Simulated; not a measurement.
Input and output of a single-point calculation on a WSe2 bilayer, stacking AB' (PBE0). The cell was relaxed beforehand with r2SCAN+rVV10.

input.yaml:
```yaml
crystal:
  lattice:
    - [3.2981412513, 0.0, 0.0]
    - [-1.6490706257, 2.8562741089, 0.0]
    - [0.0, 0.0, 44.8155508752]
  atoms:
    - { symbol: W, position: [0.3333333333, 0.6666666667, 0.2323936172] }
    - { symbol: Se, position: [0.6666666667, 0.3333333333, 0.2695673216] }
    - { symbol: Se, position: [0.6666666667, 0.3333333333, 0.1952408485] }
    - { symbol: W, position: [0.0, 0.0, 0.3923895095] }
    - { symbol: Se, position: [0.6666666667, 0.3333333333, 0.4295422782] }
    - { symbol: Se, position: [0.6666666667, 0.3333333333, 0.3552158051] }
  periodic: [true, true, false]
kpoints:
  mp_grid: { grid: [6, 6, 1] }
  band_path:
    path:
      - [0.0, 0.0, 0.0]
      - [0.5, 0.0, 0.0]
      - [0.3333333333, 0.3333333333, 0.0]
      - [-0.177083, 0.351562, 0.0]
    npoints: 1
hamiltonian:
  xc: pbe0
scf:
  occupations: { method: fixed }
  n_extra_bands: 5
output:
  forces: true
  stress: true
  eigenvalues: true
  write_density: true
  write_potential: true
  elf: true
  volumetric_format: npy
```

It took 97 s on 1 × NVIDIA H100 80GB HBM3 with 2 threads of AMD EPYC 7R13 Processor (Zen 3), with other jobs on the host, load about 0.8 per core; peak host memory 4.4 GiB.

What the program printed (shortened):
```
scf.n_extra_bands = 5 over 46 filled bands (N_el = 92.0): the run solves 51 bands
Functional definition: PBE0
Crystal: 6 atoms, lattice volume = 422.180 Å³
Basis set: ecut = 420 eV, 8393 PW (Γ)
Symmetry: 12 space group operations
Space group: P-3m1 (ITA 164)
k-points: 7 of 36
Exchange kernel: α = 0.2500, full range, Wigner–Seitz truncation, v(0) = 19392.6822 eV·Å³, q-mesh 6×6×1
preconditioner: auto → none  [insulator: Δε(μ)=2.708 eV  ℏωp=10.8 eV]
hybrid outer 1: dexx = +3.360e-2 eV, tail = 2.74e-4 eV
hybrid outer 2: dexx = +1.582e-5 eV, tail = 1.91e-7 eV, Δε = 5.19e-3 eV, ΔF = 9.34e-3 eV/Å
hybrid outer 3: dexx = +1.472e-9 eV, tail = 1.66e-9 eV, Δε = 1.03e-4 eV, ΔF = 1.92e-4 eV/Å
WARN: The output density's exchange-correlation potential varies sharply where the density is thin. Do not read a vacuum level from v_tot or v_xc, or from such a field of the output density. […]
Free energy (F): -42651.996272 eV
Fermi energy:    -5.816282 eV
--- Forces (eV/Å), atoms counted from 1 ---
  atom   1  W       0.00000      0.00000    -0.00876
  atom   2  Se      0.00000      0.00000    -0.21898
  atom   3  Se      0.00000      0.00000      0.13758
  atom   4  W       0.00000      0.00000      0.00876
  atom   5  Se      0.00000      0.00000    -0.13758
  atom   6  Se      0.00000      0.00000      0.21898
--- 2D stress c σ (N/m, compression-positive) ---
       -1.776401       0.000000       0.000000
        0.000000      -1.776401       0.000000
        0.000000       0.000000       0.000000
  P = ½ c Tr σ = -1.7764 N/m
--- Band table (eV; the first three rows and the last of 7) ---
  k-point 0: bands = […, -7.2622, -7.2622, -7.2532, -7.2532, -6.3800, -5.9457, -1.5095, -1.5095, -1.4776, -1.4776, …]
  k-point 1: bands = […, -7.9416, -7.9310, -7.5766, -7.2496, -6.5683, -6.3312, -2.5451, -2.2406, -1.9639, -1.8167, …]
  k-point 2: bands = […, -8.3165, -7.9404, -7.3574, -7.3367, -7.3053, -7.2326, -2.5107, -2.2402, -2.2130, -2.2041, …]
  k-point 6: bands = […, -9.6357, -9.6357, -8.7529, -8.4052, -5.8163, -5.8163, -3.1036, -3.1036, -1.5968, -1.5968, …]
```

The rows of the band table are 0: (0, 0, 0) = Γ, 1: (0, 1/6, 0), 2: (0, 1/3, 0), 6: (1/3, 1/3, 0) = K.

bands.tsv, columns around the gap (it counts bands from 0):
```tsv
# k_distance	band_41	band_42	band_43	band_44	band_45	band_46	band_47	band_48	band_49
# fermi_ev = -5.816282
# [0, 0, 0] at k_distance = 0.000000
# [0.5, 0, 0] at k_distance = 1.099892
# [0.3333333333, 0.3333333333, 0] at k_distance = 1.734915
# [-0.177083, 0.351562, 0] at k_distance = 2.838217
# levels_relative_to = fermi_ev
0.000	-1.446	-1.437	-1.437	-0.564	-0.129	4.307	4.307	4.339	4.339
1.100	-2.375	-1.299	-1.190	-1.159	-1.158	3.741	3.747	4.085	4.209
1.735	-3.819	-2.937	-2.589	0.000	0.000	2.713	2.713	4.220	4.220
2.838	-2.493	-1.815	-1.527	-0.993	-0.934	2.762	3.052	3.789	3.864
```
In order the rows are Γ, M, K, K–Γ (0.47).

Planar averages along the third cell vector, from rho_z.tsv and v_z.tsv (valence density with its augmentation; electrostatic potential energy of an electron):
```tsv
z (Å)	ρ (e/Å³)	v_es (eV)
0.00	0.0000	0.00
3.29	0.0000	0.00
5.83	0.0004	-0.01
7.47	0.0592	-1.15
9.11	0.9914	-10.43
10.76	0.9719	-18.75
12.40	1.0694	-9.28
14.04	0.0169	-0.36
15.83	1.9769	-9.80
17.48	1.1199	-21.19
19.12	1.8766	-10.08
20.76	0.0292	-0.56
22.41	0.0002	0.00
37.94	0.0000	0.00
41.23	0.0000	0.00
44.52	0.0000	0.00
```

The PBE0 gap is direct at K: 2.71 eV. With the atoms held, the mean in-plane stress is -1.8 N/m (compression positive). (The program warns that its thresholds are loose for a hybrid's stress.) The largest force is 0.22 eV/Å.

(Calculated; spin-unpolarised; the phase may be known or hypothetical.)

No spin-orbit coupling is included; it can move band edges with weight on the heavy atoms by tenths of an eV.

The meshes of the hybrids are coarse, so their gaps aren't converged to the digits shown.
